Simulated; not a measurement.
Zincblende YSb (r2SCAN geometry), in the program:

```yaml
crystal:
  lattice:
    - [0.00000, 3.46826, 3.46826]
    - [3.46826, 0.00000, 3.46826]
    - [3.46826, 3.46826, 0.00000]
  atoms:
    - { symbol: Y, position: [0.00000, 0.00000, 0.00000] }
    - { symbol: Sb, position: [0.25000, 0.25000, 0.25000] }
```

G0W0@PBE with 313 empty bands, a screening cutoff of 140 eV and a 4×4×4 mesh (PAW, contour deformation) gives 2.165 eV over the mesh points, from a PBE gap of 1.458 eV; it sums over 326 bands with 331 plane waves in the screening and a wave cutoff of 420 eV. G0W0 values are finite-basis, finite-mesh values. The calculation is spin-unpolarised, and the structure need not be a phase that has been made.

**Question.** Estimate the gap with starting point HSE06.

**Answer.** 2.466 eV (+0.301 eV), from a Kohn-Sham gap of 2.101 eV.

**Question.** Estimate the gap with frequency model Godby-Needs pole.

**Answer.** 2.159 eV (-0.006 eV), from a Kohn-Sham gap of 1.458 eV.

**Question.** Estimate the gap with potentials of the kind norm-conserving.

**Answer.** 2.158 eV (-0.007 eV), from a Kohn-Sham gap of 1.457 eV.

**Question.** Estimate the gap with starting point r2SCAN.

**Answer.** 2.324 eV (+0.159 eV), from a Kohn-Sham gap of 1.752 eV.

Spin-orbit coupling is left out, which matters wherever the heavy atoms make up the band edges.

Cost: 5 timed runs behind this (inputs of 2 atoms) needed 42 s to 1.7 min of wall time each (median 59 s), on 2 threads (processor not recorded). Launch command: `dft run input.yaml --threads 2 --pin off --max-ram 3686MiB --backend cpu --events-out ev --progress --plain --runs-dir out`. The program was a development build.
